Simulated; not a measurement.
The cell is built from the zincblende type as a first guess.

SbAs: DFT, PBE, PAW with the program's default frozen-core files, scalar-relativistic.

The relaxation starts from this cell:

```xyz
2
Lattice="0.0000 3.1010 3.1010 3.1010 0.0000 3.1010 3.1010 3.1010 0.0000" Properties=species:S:1:pos:R:3 pbc="T T T"
As    0.0000    0.0000    0.0000
Sb    1.5505    1.5505    1.5505
```

Output:

```
Engine: dft
Pseudopotentials: kind: paw
Pseudopotential: As, paw, valence charge 15, recommended cutoff 420 eV (normal)
Pseudopotential: Sb, paw, valence charge 15, recommended cutoff 420 eV (normal)
Functional definition: PBE
  parameter kappa = 0.804
  parameter beta = 0.06672455060314922
  exchange = pbe_x(kappa = kappa, mu = beta*pi^2/3)
  correlation = pbe_c(beta = beta)
Crystal: 2 atoms, lattice volume = 59.640 Å³
Basis set: ecut = 420 eV, 1211 PW (Γ), exchange–correlation on 60×60×60 points (8 copies of the dense FFT grid, shifted against one another)
Bands: 19, of which v1, the nominal top of the filled ones, is band 15 counted from 1 (14 counted from 0)
Symmetry: 24 space group operations
Space group: F-43m (ITA 216), of the structure as read, at distance tolerance 3.9e-5 Å
k-points: 35 of 729 (time reversal used)
Non-local potential: As, projectors of the file, l = 0: 2, l = 1: 2, l = 2: 3, l = 3: 1
Non-local potential: Sb, projectors of the file, l = 0: 2, l = 1: 2, l = 2: 2, l = 3: 2
PAW form: soft (Blöchl's): semilocal exchange-correlation on the pseudo side does not see the compensation charge
PAW one-centre angular grid: As, 590 points (default); XC on 64 Gauss nodes
PAW one-centre angular grid: Sb, 590 points (default); XC on 64 Gauss nodes
Initial density: superposition of atomic densities (neutral atoms: chi_scale 0, normalization atom), corrected by the library's trained network
Initial wavefunctions: pseudopotential atomic-orbital guess
Functional: x = pbe(κ = 0.804, μ = 0.2195149727645171), c = pbe(β = 0.06672455060314922)
SCF iter   1: F=—  HF=-11339.784151 eV  |F-HF|=—  |Δ(HF+E_count)|=         —  Δρ=1.31e-3  dr2=1.26e-3  ethr=1.77e-3  ⟨swp⟩=6.2  Hψ=3415  notcnv=0
preconditioner: auto → LDOS  [metal: Δε(μ)=0.049 eV  Ē_g=9.240 eV  σ=0.050 eV  W_gap=0.24  n_scr=14 (ndim 8)  ℏωp=15.2 eV  f_vac=0.061  D(μ)=2.90/eV (n_scr^D=26)  β→1.0]
SCF iter   2: F=—  HF=-11339.783825 eV  |F-HF|=—  |Δ(HF+E_count)|=   3.26e-4  Δρ=6.72e-4  dr2=4.02e-4  ethr=4.22e-6  ⟨swp⟩=2.0  Hψ=1485  notcnv=0
SCF iter   3: F=—  HF=-11339.783717 eV  |F-HF|=—  |Δ(HF+E_count)|=   1.08e-4  Δρ=2.62e-4  dr2=6.94e-5  ethr=1.34e-6  ⟨swp⟩=2.0  Hψ=1197  notcnv=0
SCF iter   4: F=—  HF=-11339.783673 eV  |F-HF|=—  |Δ(HF+E_count)|=   4.41e-5  Δρ=1.02e-4  dr2=1.29e-5  ethr=2.31e-7  ⟨swp⟩=2.0  Hψ=1195  notcnv=0
SCF iter   5: F=—  HF=-11339.783671 eV  |F-HF|=—  |Δ(HF+E_count)|=   1.70e-6  Δρ=3.94e-5  dr2=4.81e-7  ethr=4.31e-8  ⟨swp⟩=2.4  Hψ=1124  notcnv=0
SCF iter   6: F=-11339.783671 eV  HF=-11339.783671 eV  |F-HF|=4.89e-8  |Δ(HF+E_count)|=   2.15e-7  Δρ=7.42e-6  dr2=3.78e-8  ethr=3.33e-10  ⟨swp⟩=5.0  Hψ=2526  notcnv=0
SCF 1 converged in 6 iterations: F = -11339.783671 eV  dr2 = 3.78e-8
  greatest PAW one-centre occupation: 0.999 electrons in one spin orbital (limit 2), on the As atom at site 0 (counted from 0), in its partial waves of l = 2
relax step   1: F+E_penalty+E_count = -11339.78367134 eV  Δ(F+E_penalty+E_count) = +0.000e0 eV  max|allowed force component| = 5.459e-16 eV/Å  Δτ_max = 0.0000 Å  P = +8.466 GPa  Ω = 59.640 Å³  (6 SCF iters, dr2 threshold 1.00e-7 eV, accepted)
Crystal: 2 atoms, lattice volume = 68.794 Å³
Basis set: ecut = 420 eV, 1363 PW (Γ), exchange–correlation on 60×60×60 points (8 copies of the dense FFT grid, shifted against one another)
Initial density: handed on by an earlier stage of this run
Initial wavefunctions: those handed on with the density
iter 1 solved again at ethr=1.87e-5 eV; its pass at ethr=3.10e-3 eV (dr2=5.62e-3 eV) is discarded
SCF iter   1: F=—  HF=-11340.027290 eV  |F-HF|=—  |Δ(HF+E_count)|=         —  Δρ=2.36e-3  dr2=5.78e-3  ethr=1.87e-5  ⟨swp⟩=1.7  Hψ=4772  notcnv=0
preconditioner: auto → LDOS  [metal: Δε(μ)=0.038 eV  Ē_g=8.617 eV  σ=0.050 eV  W_gap=0.19  n_scr=14 (ndim 8)  ℏωp=14.2 eV  f_vac=0.130  D(μ)=1.94/eV (n_scr^D=14)  β→1.0]
SCF iter   2: F=—  HF=-11340.026528 eV  |F-HF|=—  |Δ(HF+E_count)|=   7.62e-4  Δρ=5.36e-4  dr2=2.77e-4  ethr=1.87e-5  ⟨swp⟩=2.9  Hψ=1236  notcnv=0
SCF iter   3: F=—  HF=-11340.026649 eV  |F-HF|=—  |Δ(HF+E_count)|=   1.21e-4  Δρ=2.58e-4  dr2=9.11e-5  ethr=9.25e-7  ⟨swp⟩=2.0  Hψ=1194  notcnv=0
SCF iter   4: F=—  HF=-11340.026566 eV  |F-HF|=—  |Δ(HF+E_count)|=   8.37e-5  Δρ=1.11e-4  dr2=1.70e-5  ethr=3.04e-7  ⟨swp⟩=2.0  Hψ=1196  notcnv=0
SCF iter   5: F=—  HF=-11340.026571 eV  |F-HF|=—  |Δ(HF+E_count)|=   5.30e-6  Δρ=4.04e-5  dr2=1.10e-6  ethr=5.66e-8  ⟨swp⟩=2.0  Hψ=1196  notcnv=0
SCF iter   6: F=-11340.026571 eV  HF=-11340.026571 eV  |F-HF|=1.74e-8  |Δ(HF+E_count)|=   5.27e-7  Δρ=1.01e-5  dr2=9.60e-8  ethr=6.67e-10  ⟨swp⟩=5.0  Hψ=2583  notcnv=0
SCF 2 converged in 6 iterations: F = -11340.026571 eV  dr2 = 9.60e-8
relax step   2: F+E_penalty+E_count = -11340.02657149 eV  Δ(F+E_penalty+E_count) = -2.429e-1 eV  max|allowed force component| = 2.174e-16 eV/Å  Δτ_max = 0.0000 Å  P = +0.850 GPa  Ω = 68.794 Å³  energy of the carried Pulay correction = -1.432e-3 eV  (6 SCF iters, dr2 threshold 2.00e-7 eV, accepted)
Crystal: 2 atoms, lattice volume = 69.992 Å³
iter 1 solved again at ethr=6.02e-7 eV; its pass at ethr=3.10e-3 eV (dr2=1.81e-4 eV) is discarded
SCF iter   1: F=—  HF=-11340.030111 eV  |F-HF|=—  |Δ(HF+E_count)|=         —  Δρ=2.70e-4  dr2=8.72e-5  ethr=6.02e-7  ⟨swp⟩=3.1  Hψ=4627  notcnv=0
preconditioner: auto → LDOS  [metal: Δε(μ)=0.029 eV  Ē_g=8.561 eV  σ=0.050 eV  W_gap=0.14  n_scr=14 (ndim 8)  ℏωp=14.0 eV  f_vac=0.131  D(μ)=1.86/eV (n_scr^D=14)  β→1.0]
SCF iter   2: F=—  HF=-11340.030087 eV  |F-HF|=—  |Δ(HF+E_count)|=   2.41e-5  Δρ=7.48e-5  dr2=6.10e-6  ethr=2.91e-7  ⟨swp⟩=2.9  Hψ=1164  notcnv=0
SCF iter   3: F=—  HF=-11340.030089 eV  |F-HF|=—  |Δ(HF+E_count)|=   2.03e-6  Δρ=3.52e-5  dr2=1.89e-6  ethr=2.03e-8  ⟨swp⟩=2.0  Hψ=1177  notcnv=0
SCF iter   4: F=—  HF=-11340.030087 eV  |F-HF|=—  |Δ(HF+E_count)|=   1.43e-6  Δρ=1.51e-5  dr2=3.09e-7  ethr=6.29e-9  ⟨swp⟩=2.0  Hψ=1196  notcnv=0
SCF iter   5: F=-11340.030087 eV  HF=-11340.030087 eV  |F-HF|=5.52e-9  |Δ(HF+E_count)|=   9.80e-8  Δρ=4.87e-6  dr2=1.53e-8  ethr=6.67e-10  ⟨swp⟩=4.8  Hψ=2445  notcnv=0
SCF 3 converged in 5 iterations: F = -11340.030087 eV  dr2 = 1.53e-8
relax step   3: F+E_penalty+E_count = -11340.03008721 eV  Δ(F+E_penalty+E_count) = -3.516e-3 eV  max|allowed force component| = 4.441e-16 eV/Å  Δτ_max = 0.0000 Å  P = +0.146 GPa  Ω = 69.992 Å³  energy of the carried Pulay correction = -1.604e-3 eV  (5 SCF iters, dr2 threshold 2.00e-7 eV, accepted)
Crystal: 2 atoms, lattice volume = 70.251 Å³
iter 1 solved again at ethr=4.05e-8 eV; its pass at ethr=3.10e-3 eV (dr2=1.22e-5 eV) is discarded
SCF iter   1: F=—  HF=-11340.030175 eV  |F-HF|=—  |Δ(HF+E_count)|=         —  Δρ=5.70e-5  dr2=4.24e-6  ethr=4.05e-8  ⟨swp⟩=3.1  Hψ=4236  notcnv=0
preconditioner: auto → LDOS  [metal: Δε(μ)=0.027 eV  Ē_g=8.548 eV  σ=0.050 eV  W_gap=0.13  n_scr=14 (ndim 8)  ℏωp=14.0 eV  f_vac=0.133  D(μ)=1.84/eV (n_scr^D=14)  β→1.0]
SCF iter   2: F=—  HF=-11340.030168 eV  |F-HF|=—  |Δ(HF+E_count)|=   7.02e-6  Δρ=1.68e-5  dr2=3.20e-7  ethr=1.41e-8  ⟨swp⟩=2.0  Hψ=1187  notcnv=0
SCF iter   3: F=—  HF=-11340.030168 eV  |F-HF|=—  |Δ(HF+E_count)|=   1.17e-7  Δρ=8.93e-6  dr2=1.28e-7  ethr=1.77e-10  ⟨swp⟩=5.0  Hψ=2874  notcnv=0
SCF iter   4: F=-11340.030168 eV  HF=-11340.030168 eV  |F-HF|=3.54e-9  |Δ(HF+E_count)|=   1.14e-7  Δρ=3.49e-6  dr2=1.65e-8  ethr=1.77e-10  ⟨swp⟩=5.0  Hψ=2866  notcnv=0
SCF 4 converged in 4 iterations: F = -11340.030168 eV  dr2 = 1.65e-8
relax step   4: F+E_penalty+E_count = -11340.03016779 eV  Δ(F+E_penalty+E_count) = -8.058e-5 eV  max|allowed force component| = 4.071e-16 eV/Å  Δτ_max = 0.0000 Å  P = +0.000 GPa  Ω = 70.251 Å³  energy of the carried Pulay correction = -1.641e-3 eV  (4 SCF iters, dr2 threshold 5.30e-8 eV, accepted)
Basis set: ecut = 420 eV, 1363 PW (Γ), exchange–correlation on 64×64×64 points (8 copies of the dense FFT grid, shifted against one another)
Initial wavefunctions: pseudopotential atomic-orbital guess (no wavefunctions were taken with the density)
iter 1 solved again at ethr=1.63e-7 eV; its pass at ethr=3.10e-3 eV (dr2=4.89e-5 eV) is discarded
SCF iter   1: F=—  HF=-11340.031790 eV  |F-HF|=—  |Δ(HF+E_count)|=         —  Δρ=1.18e-4  dr2=9.59e-7  ethr=1.63e-7  ⟨swp⟩=3.0  Hψ=4988  notcnv=0
SCF iter   2: F=—  HF=-11340.031870 eV  |F-HF|=—  |Δ(HF+E_count)|=   7.97e-5  Δρ=1.52e-5  dr2=1.02e-7  ethr=3.20e-9  ⟨swp⟩=2.0  Hψ=1199  notcnv=0
SCF iter   3: F=—  HF=-11340.031870 eV  |F-HF|=—  |Δ(HF+E_count)|=   4.45e-7  Δρ=7.08e-6  dr2=2.40e-8  ethr=3.40e-10  ⟨swp⟩=2.0  Hψ=1197  notcnv=0
SCF iter   4: F=—  HF=-11340.031870 eV  |F-HF|=—  |Δ(HF+E_count)|=   1.28e-7  Δρ=1.76e-6  dr2=2.24e-9  ethr=7.99e-11  ⟨swp⟩=2.0  Hψ=1196  notcnv=0
SCF iter   5: F=—  HF=-11340.031870 eV  |F-HF|=—  |Δ(HF+E_count)|=   5.54e-9  Δρ=4.92e-7  dr2=2.70e-10  ethr=7.45e-12  ⟨swp⟩=2.0  Hψ=1196  notcnv=0
SCF iter   6: F=—  HF=-11340.031870 eV  |F-HF|=—  |Δ(HF+E_count)|=  7.28e-11  Δρ=1.58e-7  dr2=3.35e-11  ethr=1.00e-12  ⟨swp⟩=2.0  Hψ=1196  notcnv=0
SCF iter   7: F=-11340.031870 eV  HF=-11340.031870 eV  |F-HF|=3.64e-12  |Δ(HF+E_count)|=  1.27e-11  Δρ=1.04e-8  dr2=8.58e-14  ethr=1.00e-12  ⟨swp⟩=6.1  Hψ=2855  notcnv=0
SCF 5 converged in 7 iterations: F = -11340.031870 eV  dr2 = 8.58e-14
relax step   5: F+E_penalty+E_count = -11340.03186985 eV  Δ(F+E_penalty+E_count) = -1.702e-3 eV  max|allowed force component| = 4.811e-16 eV/Å  Δτ_max = 0.0000 Å  P = +0.019 GPa  Ω = 70.251 Å³  stress off target by 1.89e-2 GPa  SCF on the basis re-selected at this cell (its energy is not comparable with the rows above)  (7 SCF iters)
basis re-selected at this cell: Δ(F+E_penalty+E_count) = -1.702e-3 eV, ΔP = +0.019 GPa vs the last step (what re-selecting the basis moved, of the pressure what is left beyond the Pulay correction that the steps carried, after the strain that the cell walked since its last selection, with what the two solves' SCF thresholds leave and, on support functions, any second-order correction that the steps lacked; it is no measure of the basis error at this ecutwfc). The dense FFT grid was sized anew with the basis: this SCF ran on 32×32×32 points, the steps before it on 30×30×30, so part of this shift can come from that change (see relax.cell in the input reference). This SCF's stress stands 1.89e-2 GPa from its target on what of the cell is left free (relax.cell.stress_tol is 5.00e-2 GPa) and its largest allowed force component is 4.81e-16 eV/Å (relax.f_tol is 5.00e-3 eV/Å): within both
SCF converged after 7 iterations
Free energy (F): -11340.031870 eV
Harris-Foulkes:  -11340.031870 eV  (|F-HF|=3.64e-12)
Internal energy: -11340.017201 eV  (E = F + TS)
E sigma→0 (E₀):  -11340.024535 eV
Entropy (-TS):   -0.014669 eV (-7.335 meV/atom)
Fermi energy:    6.376860 eV
--- Per-component energies (eV) ---
  E_band       = -512.179733
  E_kinetic    = 307.262610
  E_local      = -4018.993548  (includes V_loc(G=0)·N_el)
  E_nonlocal   = -309.818240
  E_hartree    = 1970.782368
  E_xc         = -216.418859
  E_vxc        = -173.568942  (∫ρ·V_xc dr)
  E_paw        = -6408.262240  (= ΣΔE_a)
  E_vpaw       = -258.626362  (= ΣTr[D̂ρ^β])
  E_aug_tail   = 0.000006  (compensation charges beyond the density's cutoff)
  E_ewald      = -2664.569298
  E_smearing   = -0.014669  (= −TS)
  E_closure    = -0.000000  (closes the sum)
  Σ components = -11340.031870   (vs F -11340.031870, Δ=0.00e0)
--- Forces (eV/Å), atoms counted from 1 ---
  atom   1  As    -0.00000000     0.00000000     0.00000000
  atom   2  Sb     0.00000000    -0.00000000    -0.00000000
  max |Σ_I F_I| component: 7.40e-16 eV/Å
--- Stress (GPa, compression-positive) ---
        0.018939      -0.000000      -0.000000
       -0.000000       0.018939       0.000000
       -0.000000       0.000000       0.018939
  P = ⅓ Tr σ = 0.0189 GPa (0.189 kbar)
--- Relaxed structure (4 steps of the walk, 4 accepted, 1 SCFs on fresh bases) ---
  F+E_penalty+E_count = -11340.03186985 eV   max|allowed force component| = 4.811e-16 eV/Å   (the final SCF, on the basis selected at the relaxed cell)
  cell:  # Å, volume = 70.2512 Å³
    - [1.0062532967236188e-33, 3.2749750561528588, 3.2749750561528588]
    - [3.2749750561528588, -3.4266783052571026e-33, 3.2749750561528588]
    - [3.2749750561528588, 3.2749750561528588, -1.936281991370284e-33]
  atoms:
    - { symbol: As, position: [2.5722491808821838e-33, -2.282418287261656e-33, -2.6861113176616766e-33] }
    - { symbol: Sb, position: [0.25000000000000006, 0.25000000000000006, 0.25000000000000006] }
```

Timing: the run behind this (2 atoms in its input) took 13 s on one thread (processor not recorded). The program was a development build.
